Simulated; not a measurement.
## Moments in CrN

```
CELL_PARAMETERS angstrom
0.00000 2.07311 2.07311
2.07311 0.00000 2.07311
2.07311 2.07311 0.00000
ATOMIC_POSITIONS crystal
Cr 0.00000 0.00000 0.00000
N 0.50000 0.50000 0.50000
```

Atom numbers follow the list: Cr1, N2.

The structure comes from a relaxation in the same program, started in the rocksalt type, and has space group Fm-3m. Whether it is a known phase or the ground state wasn't checked.

The magnetic state is the one reached from the start moments; no search over orders was made, so it needn't be the ground state.

Method: DFT, PBE, all-electron LAPW, scalar-relativistic.

Sampling and basis: a Γ-centred 13×13×13 k mesh, Fermi–Dirac smearing of 0.08 eV, basis error target 1 meV/atom. PBE unless a row says otherwise.

Energies are extrapolated to zero smearing; site moments are those inside atomic spheres.

```csv
run,E − E(first) (meV/atom),spin moment Cr1 (μB),cell spin moment (μB),gap (eV),P (GPa)
ferromagnetic start,0,?,2.48,none,0.2
no spin polarisation,?,0,0,none,?
spin-orbit coupling on,–,–,2.48,none,0.2
```

What belongs in the row "no spin polarisation", column "P (GPa)"?

-19.9.

Give the missing entry: row "ferromagnetic start", column "spin moment Cr1 (μB)".

2.35.

Fill in "E − E(first) (meV/atom)" for the row "no spin polarisation".

166.

From crystal-made all-electron datasets, the contact spin densities (averaged over the Thomson radius about each nucleus) in the first state are Cr1 -1.70, N2 -0.14 e/Å³ (up less down).

What Fermi-contact hyperfine field is that at Cr1?

B = (2μ0/3) μB ρs(0) = 7.769 T·Å³ × (-1.70) = -13.2 T, opposed to the magnetisation of the spin-up electrons. Orbital and dipolar fields aren't included.

Time and hardware: 4 timed runs behind this (inputs of 2 atoms) took 13 s to 5.3 min of wall time each, on one thread (processor not recorded). The program was a development build.
